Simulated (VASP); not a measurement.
# ZrN in VASP: single point with PBE

Aim: the single point of ZrN with PBE.

Program: VASP 6.6.1. These are calculated values, not measurements. Logs are shortened: lines on timing, memory, paths and dates and some standing lists are left out, and cuts for length are marked.

## (1) Starting point

The cell holds a slab with vacuum, 8 atoms: a = 3.249 Å, b = 3.249 Å, c = 28.985 Å, α = 90.00°, β = 90.00°, γ = 90.00°.

The cell was built by a generator and needn't be a form met in nature.

## (2) Single point, PBE

Input file INCAR:

```
SYSTEM = ZrN
PREC = Accurate
ENCUT = 520
EDIFF = 1E-6
ISMEAR = 1
SIGMA = 0.1
LREAL = .False.
LASPH = .True.
NELM = 100
ALGO = Fast
ISIF = 2
LWAVE = .False.
LCHARG = .False.
LDIPOL = .True.
IDIPOL = 3
DIPOL = 0.5 0.5 0.500
GGA = PE
NBANDS = 44
```

Input file KPOINTS:

```
regular mesh
0
Gamma
  12 12 1
  0 0 0
```

Input file POSCAR:

```
ZrN
1.0
    3.2492474845      0.0000000000      0.0000000000
    0.0000000000      3.2492474845      0.0000000000
    0.0000000000      0.0000000000     28.9845202105
Zr N
4 4
Direct
    0.0000000000      0.0000000000      0.3848840943
    0.5000000000      0.5000000000      0.4609420612
    0.0000000000      0.0000000000      0.5390579407
    0.5000000000      0.5000000000      0.6151159043
    0.5000000000      0.5000000000      0.3795129235
    0.0000000000      0.0000000000      0.4594696734
    0.5000000000      0.5000000000      0.5405303203
    0.0000000000      0.0000000000      0.6204870765
```

Potentials or basis: VASP PAW PBE potentials, release 64 (Zr_sv, N).

The run is started by

```sh
> cat potpaw_PBE.64/Zr_sv/POTCAR potpaw_PBE.64/N/POTCAR > POTCAR
> mpirun -np 1 vasp_std > vasp.out
```

OUTCAR:

```text
SYSTEM = ZrN
   PREC = Accurate
   ENCUT = 520
   EDIFF = 1E-6
   ISMEAR = 1
   LREAL = .False.
   LASPH = .True.
   NELM = 100
   ISIF = 2
   GGA = PE

 ion  position               nearest neighbor table
   1  0.000  0.000  0.385-   6 2.16   5 2.30   5 2.30   5 2.30   5 2.30   2 3.18   2 3.18   2 3.18
                             2 3.18
   2  0.500  0.500  0.461-   6 2.30   6 2.30   6 2.30   6 2.30   7 2.31   5 2.36   1 3.18   1 3.18
                             1 3.18   1 3.18   3 3.23   3 3.23   3 3.23   3 3.23
   3  0.000  0.000  0.539-   7 2.30   7 2.30   7 2.30   7 2.30   6 2.31   8 2.36   4 3.18   4 3.18
                             4 3.18   4 3.18   2 3.23   2 3.23   2 3.23   2 3.23
   4  0.500  0.500  0.615-   7 2.16   8 2.30   8 2.30   8 2.30   8 2.30   3 3.18   3 3.18   3 3.18
                             3 3.18
   5  0.500  0.500  0.380-   1 2.30   1 2.30   1 2.30   1 2.30   2 2.36
   6  0.000  0.000  0.459-   1 2.16   2 2.30   2 2.30   2 2.30   2 2.30   3 2.31
   7  0.500  0.500  0.541-   4 2.16   3 2.30   3 2.30   3 2.30   3 2.30   2 2.31
   8  0.000  0.000  0.620-   4 2.30   4 2.30   4 2.30   4 2.30   3 2.36

  LATTYP: Found a simple tetragonal cell.
 ALAT       =     3.2492474845
 C/A-ratio  =     8.9203793644

  Lattice vectors:

 A1 = (   3.2492474845,   0.0000000000,   0.0000000000)
 A2 = (   0.0000000000,   3.2492474845,   0.0000000000)
 A3 = (   0.0000000000,   0.0000000000,  28.9845202105)

Analysis of symmetry for initial positions (statically):
=====================================================================
 Subroutine PRICEL returns:
 Original cell was already a primitive cell.

 Routine SETGRP: Setting up the symmetry group for a
 simple tetragonal supercell.

 Subroutine GETGRP returns: Found 16 space group operations
 (whereof  8 operations were pure point group operations)
 out of a pool of 16 trial point group operations.

The static configuration has the point symmetry C_4v.
 The point group associated with its full space group is D_4h.

Analysis of symmetry for dynamics (positions and initial velocities):
=====================================================================
 Subroutine PRICEL returns:
 Original cell was already a primitive cell.

 Routine SETGRP: Setting up the symmetry group for a
 simple tetragonal supercell.

 Subroutine GETGRP returns: Found 16 space group operations
 (whereof  8 operations were pure point group operations)
 out of a pool of 16 trial point group operations.

[... 126 lines left out ...]
   EMIN   =  10.00;   EMAX   =-10.00  energy-range for DOS
   EFERMI =   0.00;   METHOD = LEGACY
   ISMEAR =     1;   SIGMA  =   0.10  broadening in eV -4-tet -1-fermi 0-gaus
   EFERMI_NEDOS =   21; number of points for ismear=-14 and -15
   IALGO  =     68    algorithm
   IMIX   =      4    mixing-type and parameters
     AMIX     =   0.40;   BMIX     =  1.00
     AMIX_MAG =   1.60;   BMIX_MAG =  1.00
  volume/ion in A,a.u.               =      38.25       258.13
  Fermi-wavevector in a.u.,A,eV,Ry     =   0.991594  1.873841 13.378047  0.983259
  Thomas-Fermi vector in A             =   2.123346
   LORBIT       =      0    0 simple, 1 ext, 2 COOP (PROOUT), +10 PAW based schemes
   GGA     = PE    functional components
   LHFCALC =     F    Hartree Fock is set to
   AEXX    =    0.0000 exact exchange contribution
   IVDW    =     0    specifies the selected vdW correction
   LEPSILON=     F    determine dielectric tensor
   LRPA    =     F    only Hartree local field effects (RPA)
 non-spin polarized calculation
 RMM-DIIS sequential band-by-band and
 Methfessel and Paxton  Order N= 1 SIGMA  =   0.10
  energy-cutoff  :      520.00
  volume of cell :      306.01
 maximum number of plane-waves:      8310
   NGX = 13   NGY = 13   NGZ =107

 number of electron      67.9999998 magnetization

 dipolmoment           0.000000      0.000000      0.000001 electrons x Angstroem

 Free energy of the ion-electron system (eV)
  ---------------------------------------------------
  ext. energy  EPLUGINS =         0.00000000
  ---------------------------------------------------
  free energy    TOTEN  =       -79.59860072 eV

  energy without entropy =      -79.59540273  energy(sigma->0) =      -79.59753473

 E-fermi :   2.2920     XC(G=0):  -4.5746

 val. band max:        2.2807895780   @ k =   0.0833   0.0833   0.0000
 cond. band min:       2.3150093767   @ k =   0.4167   0.0833   0.0000
 fundamental gap:      0.0342197987
 Fermi energy:         2.2920222163

 k-point     1 :       0.0000    0.0000    0.0000
  band No.  band energies     occupation
      1     -47.4179      2.00000
      2     -47.4125      2.00000
      3     -47.2068      2.00000
      4     -47.1136      2.00000
      5     -25.8845      2.00000
      6     -25.8212      2.00000
[... 1117 lines left out ...]
     43       6.3056      0.00000
     44       6.8109      0.00000

 [... further k-points ...]

------------------------ aborting loop because EDIFF is reached ----------------------------------------

 vacuum level on the upper side and lower side of the slab       (xc-potential included)        -0.206        -0.206

  FORCE on cell =-STRESS in cart. coord.  units (eV):
  Direction    XX          YY          ZZ          XY          YZ          ZX
  --------------------------------------------------------------------------------------
  -------------------------------------------------------------------------------------
  Total       -4.6125881     -4.6125881      0.0375228      0.0000000      0.0000000      0.0000000
  in kB      -24.1503573    -24.1503573      0.1964599      0.0000000      0.0000000      0.0000000
  external PRESSURE =     -16.0347515 kB  Pullay stress =       0.0000000 kB

 VOLUME and BASIS-vectors are now :
 -----------------------------------------------------------------------------
  energy-cutoff  :      520.00
  volume of cell :      306.01
      direct lattice vectors                 reciprocal lattice vectors
     3.249247485  0.000000000  0.000000000     0.307763568  0.000000000  0.000000000
     0.000000000  3.249247485  0.000000000     0.000000000  0.307763568  0.000000000
     0.000000000  0.000000000 28.984520211     0.000000000  0.000000000  0.034501175

 POSITION                                       TOTAL-FORCE (eV/Angst)
 -----------------------------------------------------------------------------------
      0.00000      0.00000     11.15568         0.000000     -0.000000     -0.015136
      1.62462      1.62462     13.36018        -0.000000      0.000000      0.005112
      0.00000      0.00000     15.62434         0.000000     -0.000000     -0.005112
      1.62462      1.62462     17.82884         0.000000      0.000000      0.015136
      1.62462      1.62462     11.00000         0.000000      0.000000     -0.005047
      0.00000      0.00000     13.31751        -0.000000     -0.000000      0.005953
      1.62462      1.62462     15.66701         0.000000      0.000000     -0.005953
      0.00000      0.00000     17.98452         0.000000     -0.000000      0.005047
 -----------------------------------------------------------------------------------
    total drift:                                0.000000     -0.000000      0.000175

  FREE ENERGIE OF THE ION-ELECTRON SYSTEM (eV)
  ---------------------------------------------------
  free  energy   TOTEN  =       -79.5986007245 eV

  energy  without entropy=      -79.5954027274  energy(sigma->0) =      -79.59753473

 vacuum level on the upper side and lower side of the slab         4.273         4.273
```

stdout:

```text
POSCAR found type information on POSCAR ZrN
 POSCAR found :  2 types and       8 ions
 scaLAPACK will be used
 LDA part: xc-table for (Slater+PW92), standard interpolation
 POSCAR, INCAR and KPOINTS ok, starting setup
 FFT: planning ... GRIDC
 FFT: planning ... GRID_SOFT
 FFT: planning ... GRID
 WAVECAR not read
 entering main loop
WARNING in EDDRMM: call to ZHEGV failed, returncode =   6  3      5
WARNING in EDDRMM: call to ZHEGV failed, returncode =   6  3      6
WARNING in EDDRMM: call to ZHEGV failed, returncode =   8  4      5
WARNING in EDDRMM: call to ZHEGV failed, returncode =   8  4      5
WARNING in EDDRMM: call to ZHEGV failed, returncode =   6  3     14
WARNING in EDDRMM: call to ZHEGV failed, returncode =   8  4     14
WARNING in EDDRMM: call to ZHEGV failed, returncode =   6  3     28
WARNING in EDDRMM: call to ZHEGV failed, returncode =   6  3     30
WARNING in EDDRMM: call to ZHEGV failed, returncode =   6  3     34
WARNING in EDDRMM: call to ZHEGV failed, returncode =   6  3     26
```

Wall time 21 min (1 thread of Intel Xeon Platinum 8375C at 2.90GHz (Ice Lake), shared host); peak memory 0.51 GiB.

What came out:

| Item | Value |
| --- | --- |
| Free energy | -79.5986 eV |
| Largest force | 0.015 eV/Å |
| Band gap on the k mesh | none (metal or under the smearing width) |

Forces in eV/Å, atoms in the order of the input:
```
Zr   0.000  0.000 -0.015
Zr   0.000  0.000  0.005
Zr   0.000  0.000 -0.005
Zr   0.000  0.000  0.015
N    0.000  0.000 -0.005
N    0.000  0.000  0.006
N    0.000  0.000 -0.006
N    0.000  0.000  0.005
```

Levels at points of the mesh, in eV from the Fermi level:
```
           k point  band 30  band 31  band 32  band 33  band 34  band 35  band 36  band 37  band 38  band 39
(0.00, 0.00, 0.00)    -2.60    -2.46    -2.46    -2.37    -2.37    -1.46    -0.60    -0.01    -0.01     0.20
(0.50, 0.00, 0.00)    -4.90    -4.39    -4.39     1.05     1.05     1.99     1.99     2.33     2.33     2.66
(0.50, 0.50, 0.00)    -3.39    -2.98    -2.98    -2.70    -2.70    -0.40    -0.40     1.91     1.91     2.92
```
